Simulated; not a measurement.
Quadrupolar parameters in PH6NO2

The cell is a structure deposited in the COD, its atoms then relaxed with PBE in this cell.

```
CELL_PARAMETERS angstrom
3.74090 -5.76815 0.00000
3.74090 5.76815 0.00000
0.00000 0.00000 3.94160
ATOMIC_POSITIONS crystal
H 0.89869 0.39869 0.26927
H 0.60131 0.10131 0.26927
H 0.39869 0.89869 0.73073
H 0.10131 0.60131 0.73073
H 0.38430 0.27949 0.65099
H 0.11570 0.22051 0.65099
H 0.27949 0.38430 0.34901
H 0.22051 0.11570 0.34901
H 0.61570 0.72051 0.34901
H 0.88430 0.77949 0.34901
H 0.72051 0.61570 0.65099
H 0.77949 0.88430 0.65099
P 0.75000 0.25000 0.04500
P 0.25000 0.75000 0.95500
N 0.25000 0.25000 0.50000
N 0.75000 0.75000 0.50000
O 0.63585 0.36415 0.85038
O 0.86415 0.13585 0.85038
O 0.36415 0.63585 0.14962
O 0.13585 0.86415 0.14962
```

Sites (sets of like atoms) are named by element and the number of their first atom in this list.

Computed with an electronic-structure code: DFT, r2SCAN, plane waves and PAW, scalar-relativistic, 500 eV cutoff, Γ-centred 6×6×8 k-points, Fermi–Dirac smearing 0.05 eV.

V_zz is the principal component of the electric field gradient with the largest magnitude, η = (V_xx − V_yy)/V_zz and C_Q = eQV_zz/h. ν_Q = 3|C_Q|/[2I(2I − 1)].

²H: I = 1, Q = 2.858 mb; N-14: I = 1, Q = 20.44 mb; ¹⁷O: I = 5/2, Q = -25.58 mb. Quadrupole moments are those of Pyykkö's year-2017 table.

**Question.** Give the quadrupolar parameters of the distinct sites.

**Answer.** 

| site | atoms (order as listed) | first shell | C_Q (MHz) | η | ν_Q (MHz) |
| --- | --- | --- | --- | --- | --- |
| H1 | 1, 2, 3, 4 | 1 P at 1.42 Å | 0.108 | 0.00 | 0.163 |
| H5 | 5, 6, 7, 8, 9, 10, … | 1 N at 1.05 Å; also 1 O at 1.77 Å | 0.163 | 0.01 | 0.245 |
| N | 15, 16 | 4 H at 1.05 Å | 0.013 | 0.27 | 0.020 |
| O | 17, 18, 19, 20 | 1 P at 1.52 Å; also 2 H at 1.77 Å | -5.02 | 0.02 | 0.753 |

At H1 and O V_zz points along its bond to P (within 1°) in each case. At H5 V_zz points along its bond to N (within 2°).

P has no stable isotope with a ground-state quadrupole moment in the table, so these sites are left out.

The largest force is 0.7 eV/Å, so the atoms aren't at the calculated equilibrium and relaxing them would move these values. The lattice is static: at room temperature ammonium may turn and average the couplings of its hydrogen. The entry's hydrogen positions were far off; the other atoms hardly move on relaxation.

Hardware: 1 thread of Intel Xeon Platinum 8488C (Sapphire Rapids) (x86_64; 64 cores open to the job, memory cap 2.5 GiB, no GPU), a shared host with a load of 0.6 a core. Wall time 75 s, CPU time 74 s, peak memory 1.1 GiB.
